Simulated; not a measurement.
All numbers below come from DFT PBE, scalar-relativistic, plane waves, PAW. Settings: cutoff 420 eV, Γ-centred meshes spaced at most about 0.3 Å⁻¹, and about 0.25 Å⁻¹ or finer for metals (2π included), Gaussian smearing. No spin polarisation.

Each guess is relaxed in cell and atoms at zero pressure, on a coarse mesh first where it starts far from rest and then on a converged one. The steps can't lower the symmetry of the start, but it can rise. Energies are static (0 K, no zero-point motion).

Two unrelaxed guesses for Cs4Sn:

A.

```yaml
crystal:
  lattice:
    - [6.23405, 0.00000, 0.00000]
    - [0.00000, 6.23405, 0.00000]
    - [0.00000, 0.00000, 6.23405]
  atoms:
    - { symbol: Cs, position: [0.00000, 0.00000, 0.00000] }
    - { symbol: Cs, position: [0.50000, 0.50000, 0.00000] }
    - { symbol: Cs, position: [0.50000, 0.00000, 0.50000] }
    - { symbol: Cs, position: [0.00000, 0.50000, 0.50000] }
    - { symbol: Sn, position: [0.50000, 0.50000, 0.50000] }
```

B.

```yaml
crystal:
  lattice:
    - [6.58424, 0.00000, 0.00000]
    - [0.00000, 6.58424, 0.00000]
    - [0.00000, 0.00000, 6.58424]
  atoms:
    - { symbol: Cs, position: [0.00000, 0.00000, 0.00000] }
    - { symbol: Cs, position: [0.50000, 0.00000, 0.00000] }
    - { symbol: Cs, position: [0.00000, 0.50000, 0.00000] }
    - { symbol: Cs, position: [0.00000, 0.00000, 0.50000] }
    - { symbol: Sn, position: [0.50000, 0.50000, 0.50000] }
```

Task: Where do they end, and which end is lower?

Result: A ends lower, by 0.58 eV/atom. A: Pm-3m at 48.5 Å³/atom → Pm-3m at 91.8 Å³/atom; B: Pm-3m at 57.1 Å³/atom → Pm-3m at 101.0 Å³/atom. Counting all near atoms (those within 1.25 times the shortest distance at each site; a plus sign parts nearer from farther groups; a slash parts the counts of unlike sites), the end of A has Cs 2/12+8, Sn 6 and the end of B has Cs 2/6, Sn 12+8. End of A. Conventional cell: a = 7.714 Å. Around Cs on a site of symmetry m-3m lie 12 Cs at 5.45 Å; Cs on a site of symmetry 4/mmm has 2 Sn at 3.86 Å and 12 Cs at 5.45 Å; Sn has 6 Cs at 3.86 Å. End of B. Conventional cell: a = 7.963 Å. Cs on a site of symmetry m-3m is surrounded by 6 Cs at 3.98 Å; Cs on a site of symmetry 4/mmm is surrounded by 2 Cs at 3.98 Å, 4 Sn at 5.63 Å and 8 Cs at 5.63 Å; around Sn lie 12 Cs at 5.63 Å (long contacts).

Ends held by symmetry can be saddle points. Even the lowest of the cells shown lies +0.06 eV/atom against the elements. Some structure types and database cells were kept out of the candidates from the start, so a known form may be missing.
